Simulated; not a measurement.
Calculated ¹⁷O NMR of the central transition for V2O5

Cell: an entry of the Crystallography Open Database (COD), its atoms then relaxed with PBE in this cell.

```cif
data_V2O5
_symmetry_space_group_name_H-M 'Pmmn:1'
_symmetry_Int_Tables_number 59
_cell_length_a 3.5570
_cell_length_b 11.5030
_cell_length_c 4.3690
_cell_angle_alpha 90.000
_cell_angle_beta 90.000
_cell_angle_gamma 90.000
loop_
_atom_site_label
_atom_site_type_symbol
_atom_site_symmetry_multiplicity
_atom_site_Wyckoff_symbol
_atom_site_fract_x
_atom_site_fract_y
_atom_site_fract_z
V V 4 e 0.0000 0.8516 0.1141
O5 O 2 a 0.0000 0.0000 0.0021
O7 O 4 e 0.0000 0.8551 0.4767
O11 O 4 e 0.5000 0.8191 0.0061
```

One atom of each set is listed; the run and its k-mesh use a cell of 14 atoms with edges of 11.50, 4.37, 3.56 Å.

Computed with an electronic-structure code: DFT, r2SCAN, plane waves and PAW (field gradients read without the response of the frozen cores, which leaves them typically 4 to 6 % off), scalar-relativistic, 500 eV cutoff, Γ-centred 2×5×6 k-points, Fermi–Dirac smearing 0.02 eV.

¹⁷O has I = 5/2 and Q = -25.58 mb (Pyykkö 2018); at 21.1 T its Larmor frequency is ν₀ = 121.8 MHz. Only the quadrupole interaction is simulated: positions count from each site's isotropic chemical shift, and J coupling is left out, as are shift anisotropy and dipolar coupling, which fast spinning averages.

Question: Simulate the second-order pattern (fast magic-angle spinning, Gaussian broadening 0.06 kHz) of site O5 (2 V at 1.78 Å, angle 148°).

Answer: The calculation gives C_Q = 3.87 MHz and η = 0.12, so ν_Q = 0.581 MHz and the centre of gravity lies at -6.10 ppm (-0.743 kHz).

```
offset (kHz)  height
      -1.937       0
      -1.890       0
      -1.842       4
      -1.795       6
      -1.748       6
      -1.701       6
      -1.653       6
      -1.606       7
      -1.559       7
      -1.512       7
      -1.465       7
      -1.417       7
      -1.370       7
      -1.323       8
      -1.276       9
      -1.229      24
      -1.181      52
      -1.134      75
      -1.087      81
      -1.040      63
      -0.993      54
      -0.945      49
      -0.898      47
      -0.851      45
      -0.804      44
      -0.756      44
      -0.709      44
      -0.662      45
      -0.615      47
      -0.568      49
      -0.520      52
      -0.473      56
      -0.426      64
      -0.379      82
      -0.332     100
      -0.284      83
      -0.237      60
      -0.190      21
      -0.143       1
      -0.096       0
```

At O5 V_zz points along the bisector of its two bonds (within 1°).

The largest force is 0.6 eV/Å, so the atoms aren't at the calculated equilibrium and relaxing them would move these values. The database positions were far from equilibrium, so the relaxed structure may not be the compound's real one.

The run behind this (14 atoms in its input) took 50 s of wall time on one thread of Intel Xeon Platinum 8488C (Sapphire Rapids), with a peak memory of 0.83 GiB. Launch command: `dft run input.yaml --threads 1 --pin off --max-ram 3072MiB --backend cpu --events-out ev --progress --plain --runs-dir out`. The host was shared, so the time is rough. The program was a development build.
